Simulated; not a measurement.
Level of theory: DFT PBE, scalar-relativistic, plane waves, PAW. All cells share a 420 eV cutoff and Γ-centred k meshes spaced at most about 0.3 Å⁻¹ (about 0.25 or finer for metals, 2π included). No spin polarisation.

These are static total energies at zero pressure.

Two forms of Nb3Si2O were relaxed alike.

A.

```cif
data_structure
_symmetry_space_group_name_H-M 'P6_3/mmc'
_symmetry_Int_Tables_number 194
_cell_length_a 2.8793
_cell_length_b 2.8793
_cell_length_c 23.9357
_cell_angle_alpha 90.000
_cell_angle_beta 90.000
_cell_angle_gamma 120.000
_cell_volume 171.85
loop_
_atom_site_label
_atom_site_type_symbol
_atom_site_symmetry_multiplicity
_atom_site_Wyckoff_symbol
_atom_site_fract_x
_atom_site_fract_y
_atom_site_fract_z
_atom_site_occupancy
Nb1 Nb 4 f 0.66667 0.33333 0.68475 1
Nb2 Nb 2 a 0.00000 0.00000 0.50000 1
Si1 Si 4 f 0.33333 0.66667 0.59281 1
O1 O 2 b 0.00000 0.00000 0.75000 1
```

B.

```cif
data_structure
_symmetry_space_group_name_H-M 'P4/mbm'
_symmetry_Int_Tables_number 127
_cell_length_a 6.4517
_cell_length_b 6.4517
_cell_length_c 4.1475
_cell_angle_alpha 90.000
_cell_angle_beta 90.000
_cell_angle_gamma 90.000
_cell_volume 172.64
loop_
_atom_site_label
_atom_site_type_symbol
_atom_site_symmetry_multiplicity
_atom_site_Wyckoff_symbol
_atom_site_fract_x
_atom_site_fract_y
_atom_site_fract_z
_atom_site_occupancy
Nb1 Nb 2 a 0.50000 0.50000 0.00000 1
Nb2 Nb 4 h 0.81834 0.31834 0.50000 1
Si1 Si 4 g 0.12782 0.37218 0.00000 1
O1 O 2 b 0.50000 0.50000 0.50000 1
```

Question: Which is lower in energy, and by how much?

Answer: B is lower, by 69 meV/atom. A has space group P6_3/mmc (No. 194), 14.3 Å³/atom and no gap on its mesh; B has space group P4/mbm (No. 127), 14.4 Å³/atom and no gap. Counting Nb or Si atoms around O (for each partner element, those within 1.25 times its shortest distance or 1.15 times the sum of covalent radii, where it is the nearest in units of that sum or under 1.3; a plus sign parts groups by distance over the sum of covalent radii), A has O 6 and B has O 2+4. B holds Si–Si pairs (shortest 2.33 Å); in A the shortest Si–Si distance is 2.88 Å. In A, Nb on a site of symmetry 3m is surrounded by 3 O at 2.28 Å, 3 Si at 2.76 Å and 6 Nb at 2.88 Å; around Si lie 6 Nb at 2.76–2.77 Å and 6 Si at 2.88 Å; O is surrounded by 6 Nb at 2.28 Å and 6 O at 2.88 Å; 1 more site not described. In B, around Nb on a site of symmetry 4/m lie 2 O at 2.07 Å and 4 Si at 2.54 Å; around Si lie 1 Si at 2.33 Å, 2 Nb at 2.54 Å, 2 Nb at 2.71 Å and 4 Nb at 2.90 Å; O has 2 Nb at 2.07 Å and 4 Nb at 2.36 Å; 1 more site not described. Both come from invented guesses.

A magnetic state wasn't ruled out in cells without spin, among them P6_3/mmc, P4/mbm. Cells relaxed within their symmetry can be saddle points.
